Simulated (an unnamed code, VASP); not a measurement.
# ZnCd2Se3 in two plane-wave programs, part 2 of 2

Aim: how closely do two programs agree when they are given the same cell, functional and k mesh? The cell is taken from a series of runs on this material, whose earlier steps may have relaxed, scaled, displaced or heated it; both programs get it as it stands.

VASP 6.6.1 and the unnamed code.

So far. Step 2 (VASP: single point, HSE06): The run ends at a pressure of 1.68 GPa, with forces up to 0.017 eV/Å.

**3. The unnamed code: single point, HSE06**

Level of this step: the unnamed code beside VASP: Kohn-Sham DFT, plane waves, HSE06 (unnamed code).

The unnamed code runs on its PAW soft_1 files.

The same cell, functional and mesh now go to the unnamed code, which takes its cutoff from its data sets.

Input file input.yaml:

```yaml
crystal:
  lattice:
    - [4.1771034235, 0.0, 0.0]
    - [0.0, 4.1774080467, 0.0]
    - [0.0, 0.0, 17.9405142069]
  atoms:
    - { symbol: Zn, position: [0.0, 0.0, 0.0387767764] }
    - { symbol: Se, position: [0.5, 0.0, 0.1126020843] }
    - { symbol: Zn, position: [0.5, 0.5, 0.1863553445] }
    - { symbol: Se, position: [0.0, 0.5, 0.2596443275] }
    - { symbol: Cd, position: [0.0, 0.0, 0.3481332828] }
    - { symbol: Se, position: [0.5, 0.0, 0.4363111107] }
    - { symbol: Cd, position: [0.5, 0.5, 0.5244239896] }
    - { symbol: Se, position: [0.0, 0.5, 0.6126230167] }
    - { symbol: Cd, position: [0.0, 0.0, 0.7007479994] }
    - { symbol: Se, position: [0.5, 0.0, 0.7889285779] }
    - { symbol: Cd, position: [0.5, 0.5, 0.8770022239] }
    - { symbol: Se, position: [0.0, 0.5, 0.9655541932] }
kpoints:
  mp_grid: { grid: [4, 4, 2] }
  band_path:
    path:
      - [0.0, 0.0, 0.0]
      - [0.5, 0.0, 0.0]
      - [0.5, 0.5, 0.0]
      - [0.0, 0.5, 0.0]
      - [0.0, 0.0, 0.5]
      - [0.5, 0.0, 0.5]
      - [0.5, 0.5, 0.5]
      - [0.0, 0.5, 0.5]
    npoints: 1
hamiltonian:
  xc: hse06
  pseudopotentials: { kind: paw, paw: { folder: soft_1 } }
scf:
  occupations: { method: fixed }
  n_extra_bands: 8
output:
  eigenvalues: true
```

The run is started by

```sh
> dft run input.yaml --threads 8 --pin off --max-ram 17510MiB --backend cpu --events-out ev --progress --plain --runs-dir out
```

Numbers of over 12 decimals in the logs are rounded to 6 here.

Output:

```text
scf.n_extra_bands = 8 over 100 filled bands (N_el = 200.0): the run solves 108 bands
Engine: dft, x86_64-unknown-linux-gnu
Pseudopotentials: kind: paw
Pseudopotential: Zn, paw, valence charge 12, recommended cutoff 420 eV (normal), soft_1/Zn.paw
Pseudopotential: Se, paw, valence charge 16, recommended cutoff 420 eV (normal), soft_1/Se.paw
Pseudopotential: Cd, paw, valence charge 20, recommended cutoff 420 eV (normal), soft_1/Cd.paw
Functional definition: HSE06
  parameter a = 0.25
  parameter omega = 0.11/bohr
  exchange = pbe_x - a*pbe_x_sr(omega) + a*exact_x_sr(omega)
  correlation = pbe_c
davidson cushion auto → on  (no smearing: the cushion is to keep the highest requested band from converging to the state above it; pin scf.eigensolver.cushion to override)
Crystal: 12 atoms, lattice volume = 313.052 Å³
Basis set: ecut = 420 eV, 6051 PW (Γ)
Bands: 108, of which v1, the nominal top of the filled ones, is band 100 counted from 1 (99 counted from 0)
Symmetry: 4 space group operations
Space group: Pmm2 (ITA 25), of the structure as read, at distance tolerance 6.8e-5 Å
k-points: 18 of 32
Non-local potential: Zn, projectors of the file, l = 0: 2, l = 1: 2, l = 2: 3, l = 3: 1
Non-local potential: Se, projectors of the file, l = 0: 2, l = 1: 2, l = 2: 3, l = 3: 1
Non-local potential: Cd, projectors of the file, l = 0: 3, l = 1: 2, l = 2: 2, l = 3: 1
PAW form: soft (Blöchl's): semilocal exchange-correlation on the pseudo side does not see the compensation charge
PAW frozen core: Zn, regenerated for the run's functional, and the local potential with it (the file was generated under x = pbe(κ = 0.804, μ = 0.219515), c = pbe(β = 0.066725))
PAW frozen core: Se, regenerated for the run's functional, and the local potential with it (the file was generated under x = pbe(κ = 0.804, μ = 0.219515), c = pbe(β = 0.066725))
PAW frozen core: Cd, regenerated for the run's functional, and the local potential with it (the file was generated under x = pbe(κ = 0.804, μ = 0.219515), c = pbe(β = 0.066725))
PAW one-centre angular grid: Zn, 590 points (default); XC on 64 Gauss nodes
PAW one-centre angular grid: Se, 590 points (default); XC on 64 Gauss nodes
PAW one-centre angular grid: Cd, 590 points (default); XC on 64 Gauss nodes
Initial density: superposition of atomic densities (chi_scale 0.1, normalization cell, long waves 26 % of neutral atoms (reshape's long-wave potential 1.26 eV rms, cloud 2.64 Å wide))
Initial wavefunctions: pseudopotential atomic-orbital guess
Functional: x = pbe(κ = 0.804, μ = 0.219515), c = pbe(β = 0.066725), warm-up for x = pbe(κ = 0.804, μ = 0.219515) + 0.25 (exact − pbe) at short range (hse, ω = 0.207870 Å⁻¹), c = pbe(β = 0.066725); HSE06 as pw.x's `hse` composes it (authors' and Libxc's form: `xc: wpbeh`)
SCF iter   1: F=—  HF=-72481.353089 eV  |F-HF|=—  |Δ(HF+E_count)|=         —  Δρ=5.56e-2  dr2=1.43e1  ethr=1.00e-1  ⟨swp⟩=7.0  Hψ=5331  notcnv=0
preconditioner: auto → none  [insulator: Δε(μ)=0.002 eV  Ē_g=10.560 eV  n_scr=86 (ndim 8)  ℏωp=21.8 eV  f_vac=0.129]
SCF iter   2: F=—  HF=-72487.404893 eV  |F-HF|=—  |Δ(HF+E_count)|=    6.05e0  Δρ=4.90e-2  dr2=2.23e2  ethr=7.13e-3  ⟨swp⟩=5.8  Hψ=5641  notcnv=0  defer=2
SCF iter   3: F=—  HF=-72485.880925 eV  |F-HF|=—  |Δ(HF+E_count)|=    1.52e0  Δρ=4.72e-2  dr2=1.80e2  ethr=7.13e-3  ⟨swp⟩=6.3  Hψ=5257  notcnv=0  defer=1
SCF iter   4: F=—  HF=-72481.754602 eV  |F-HF|=—  |Δ(HF+E_count)|=    4.13e0  Δρ=2.91e-2  dr2=5.93e1  ethr=7.13e-3  ⟨swp⟩=2.1  Hψ=4285  notcnv=0
SCF iter   5: F=—  HF=-72478.937159 eV  |F-HF|=—  |Δ(HF+E_count)|=    2.82e0  Δρ=1.26e-2  dr2=5.16e0  ethr=7.13e-3  ⟨swp⟩=2.4  Hψ=4294  notcnv=0
SCF iter   6: F=—  HF=-72478.485748 eV  |F-HF|=—  |Δ(HF+E_count)|=   4.51e-1  Δρ=6.24e-3  dr2=1.70e0  ethr=2.58e-3  ⟨swp⟩=2.7  Hψ=4302  notcnv=0
SCF iter   7: F=—  HF=-72478.350601 eV  |F-HF|=—  |Δ(HF+E_count)|=   1.35e-1  Δρ=3.65e-3  dr2=8.72e-1  ethr=8.51e-4  ⟨swp⟩=3.3  Hψ=4351  notcnv=0  defer=2
SCF iter   8: F=—  HF=-72478.276689 eV  |F-HF|=—  |Δ(HF+E_count)|=   7.39e-2  Δρ=2.61e-3  dr2=4.01e-1  ethr=4.36e-4  ⟨swp⟩=2.7  Hψ=4304  notcnv=0
SCF iter   9: F=—  HF=-72478.247886 eV  |F-HF|=—  |Δ(HF+E_count)|=   2.88e-2  Δρ=1.84e-3  dr2=2.47e-1  ethr=2.00e-4  ⟨swp⟩=2.4  Hψ=4291  notcnv=0
SCF iter  10: F=—  HF=-72478.218223 eV  |F-HF|=—  |Δ(HF+E_count)|=   2.97e-2  Δρ=1.25e-3  dr2=7.82e-2  ethr=1.24e-4  ⟨swp⟩=2.7  Hψ=4300  notcnv=0  defer=1
[...]
Frozen-core exchange: fock
[...]
preconditioner: auto → none  [insulator: Δε(μ)=1.679 eV  Ē_g=12.065 eV  n_scr=86 (ndim 8)  ℏωp=21.8 eV  f_vac=0.173]
[...]
SCF iter   3: F=—  HF=-72502.976877 eV  |F-HF|=—  |Δ(HF+E_count)|=   4.89e-2  Δρ=2.71e-3  dr2=1.35e-2  ethr=1.17e-7  ⟨swp⟩=6.1  Hψ=8497  notcnv=0
SCF iter   4: F=—  HF=-72502.974980 eV  |F-HF|=—  |Δ(HF+E_count)|=   1.90e-3  Δρ=8.94e-4  dr2=2.30e-3  ethr=1.17e-7  ⟨swp⟩=4.3  Hψ=7029  notcnv=0
SCF iter   5: F=—  HF=-72502.975108 eV  |F-HF|=—  |Δ(HF+E_count)|=   1.28e-4  Δρ=1.40e-4  dr2=8.32e-4  ethr=1.17e-7  ⟨swp⟩=4.3  Hψ=5789  notcnv=0
SCF iter   6: F=—  HF=-72502.978297 eV  |F-HF|=—  |Δ(HF+E_count)|=   3.19e-3  Δρ=5.31e-4  dr2=7.71e-4  ethr=1.17e-7  ⟨swp⟩=5.0  Hψ=6208  notcnv=0
SCF iter   7: F=-72502.978030 eV  HF=-72502.978036 eV  |F-HF|=5.40e-6  |Δ(HF+E_count)|=   2.62e-4  Δρ=4.41e-5  dr2=1.20e-5  ethr=1.17e-7  ⟨swp⟩=4.0  Hψ=5302  notcnv=0
SCF 2 stopped early in 7 iterations: F = -72502.978030 eV  dr2 = 1.20e-5
  greatest PAW one-centre occupation: 1.000 electrons in one spin orbital (limit 2), on the Cd atom at site 10 (counted from 0), in its partial waves of l = 0
hybrid outer 1: dexx = +7.208e-2 eV, tail = 4.13e-4 eV
Exchange kernel: α = 0.2500, screened, ω = 0.2079 Å⁻¹, Wigner–Seitz truncation, v(0) = 1041.1428 eV·Å³, q-mesh 4×4×2, nearest image of the exchange supercell L = 16.71 Å, pair-density grid 20×20×80, without the augmentation charges, whose exchange is taken in its separable form by FFT convolution over the k-point mesh (sized by the pseudopotential files, 30×30×120 at the most), smooth part of the exact exchange by density-matrix convolution
Frozen-core exchange: fock
SCF iter   1: F=—  HF=-72502.978163 eV  |F-HF|=—  |Δ(HF+E_count)|=         —  Δρ=4.96e-5  dr2=8.73e-6  ethr=1.03e-6  ⟨swp⟩=3.9  Hψ=4506  notcnv=0
preconditioner: auto → none  [insulator: Δε(μ)=1.732 eV  Ē_g=11.948 eV  n_scr=86 (ndim 8)  ℏωp=21.8 eV  f_vac=0.175]
SCF iter   2: F=—  HF=-72502.978173 eV  |F-HF|=—  |Δ(HF+E_count)|=   9.26e-6  Δρ=3.96e-5  dr2=3.68e-6  ethr=4.05e-9  ⟨swp⟩=4.1  Hψ=7452  notcnv=0
SCF iter   3: F=—  HF=-72502.978172 eV  |F-HF|=—  |Δ(HF+E_count)|=   1.06e-6  Δρ=1.53e-5  dr2=8.36e-7  ethr=1.53e-9  ⟨swp⟩=3.0  Hψ=4887  notcnv=0
SCF iter   4: F=—  HF=-72502.978175 eV  |F-HF|=—  |Δ(HF+E_count)|=   3.74e-6  Δρ=7.11e-6  dr2=2.97e-7  ethr=1.56e-10  ⟨swp⟩=5.9  Hψ=7164  notcnv=0
SCF iter   5: F=-72502.978175 eV  HF=-72502.978175 eV  |F-HF|=5.05e-8  |Δ(HF+E_count)|=   8.30e-8  Δρ=2.70e-6  dr2=4.81e-8  ethr=1.37e-10  ⟨swp⟩=4.0  Hψ=4907  notcnv=0
SCF 3 converged in 5 iterations: F = -72502.978175 eV  dr2 = 4.81e-8
  greatest PAW one-centre occupation: 1.000 electrons in one spin orbital (limit 2), on the Cd atom at site 8 (counted from 0), in its partial waves of l = 1
hybrid outer 2: dexx = +4.823e-6 eV, tail = 3.54e-7 eV, Δε = 5.22e-3 eV (about 2.16e-4 eV left of the loop's levels)
the search or the solves at the SCF's close seem to have found levels that the self-consistency loop had missed (the run counts 1). By its estimate they hold under 1e-12 electrons; where the run keeps them, the occupations were computed again with them
NSCF: frozen V_eff on 8 k-points
hybrid SCF converged: 2 outer / 12 inner (+13 warm-up), last move |dexx| = 4.82e-6 eV, tail = 3.54e-7 eV
Stability not checked: this state was not tested for a lower state beside it, because the functional holds exact exchange (a hybrid, or Hartree-Fock), whose exchange loop this test does not read (fock_operator; see scf.lower_state_search)
Free energy (F): -72502.978176 eV
Frozen-core exchange: fock
Harris-Foulkes:  -72502.978176 eV  (|F-HF|=5.05e-8)
Internal energy: -72502.978176 eV  (E = F + TS)
E sigma→0 (E₀):  -72502.978176 eV
Fermi energy:    6.657643 eV
--- Per-component energies (eV) ---
  E_band       = -4907.176690
  E_kinetic    = 2721.354907
  E_local      = -36195.551387  (includes V_loc(G=0)·N_el)
  E_nonlocal   = -0.799595
  E_hartree    = 17404.023472
  E_xc         = -1040.242135
  E_vxc        = -1140.649872  (∫ρ·V_xc dr)
  E_exx        = -847.032233  (= α·E_x^exact, valence–valence)
  E_paw        = -32405.566776  (= ΣΔE_a)
  E_vpaw       = -3405.516223  (= ΣTr[D̂ρ^β])
  E_aug_tail   = -0.001237  (compensation charges beyond the density's cutoff)
  E_ewald      = -22131.610660
  E_core_change = -7.552532  (= ΣΔE_core)
  E_smearing   = -0.000000  (= −TS)
  E_closure    = 0.000000  (closes the sum)
  Σ components = -72502.978176   (vs F -72502.978176, Δ=0.00e0)
--- Band table (eV; the first three rows and the last of 18) ---
  k-point 0: bands = [... 96 lower, 6.0940, 6.5506, 6.6564, 6.6576, 8.3901, 10.1826, 10.2112, 10.5911, ... 4 higher]
  k-point 1: bands = [... 96 lower, 6.3978, 6.3991, 6.5376, 6.5388, 9.0091, 9.2015, 10.4843, 10.6775, ... 4 higher]
  k-point 2: bands = [... 96 lower, 6.0434, 6.1091, 6.1521, 6.4765, 10.0284, 10.1366, 10.4298, 10.9562, ... 4 higher]
  k-point 17: bands = [... 96 lower, 4.4414, 4.4730, 4.4756, 4.4756, 10.8390, 10.8498, 10.9264, 10.9500, ... 4 higher]
```

Run time: 5.2 min. Hardware: 8 threads of Intel Xeon at 2.70GHz, shared host; peak memory 9.6 GiB.

The column dr2 measures how far the density is from self-consistency, as an energy; F and HF (Harris–Foulkes) agree once it is small.

**4. Differences**

Known differences besides the potentials themselves: exact exchange at q = 0 is treated differently, which shows on coarse meshes; VASP keeps PBE cores, the unnamed code makes them for the functional; fixed occupations in the unnamed code, narrow Gaussian smearing in VASP; the data sets hold 200 valence electrons in the unnamed code (on its PAW soft_1 files) and 108 in VASP; the cutoff is 420 eV in the unnamed code and 400 eV in VASP; VASP takes a coarser grid for exact exchange (PRECFOCK = Fast). Total energies have different zeros and are not compared.

The two programs side by side:

```
              quantity  unnamed  VASP  difference
gap on the k mesh (eV)   1.732  1.734      -0.002
```

A gap on the mesh is an upper bound, since the band edges may lie between its points.

**5. Outcome**

| Property | Result |
| --- | --- |
| difference in gap on the k mesh (single point, HSE06) | -0.0018 eV |

**Reading.** The difference in gap on the k mesh is -0.0018 eV (single point, HSE06), within the 0.08 eV picked in this series as the mark of a large difference. The data sets hold unlike numbers of valence electrons (200 in the unnamed code and 108 in VASP), so part of the differences may come from the potentials. How closely two codes agree says nothing of how well the functional describes the real material.

[Lines on the potential files, build, host, timing and source positions are cut from VASP's logs without a mark.]

[Logs are printed without paths, hosts, clocks, repeated set-up lines and the standing remarks that a program may print on its own settings, such as how far it seeks lower states.]

[Hosts, paths, dates, database ids (printed as entryN), source tags and the programs' standing remarks are cut or masked in the printed files.]

[VASP runs that did not converge can be left out without a line of their own.]
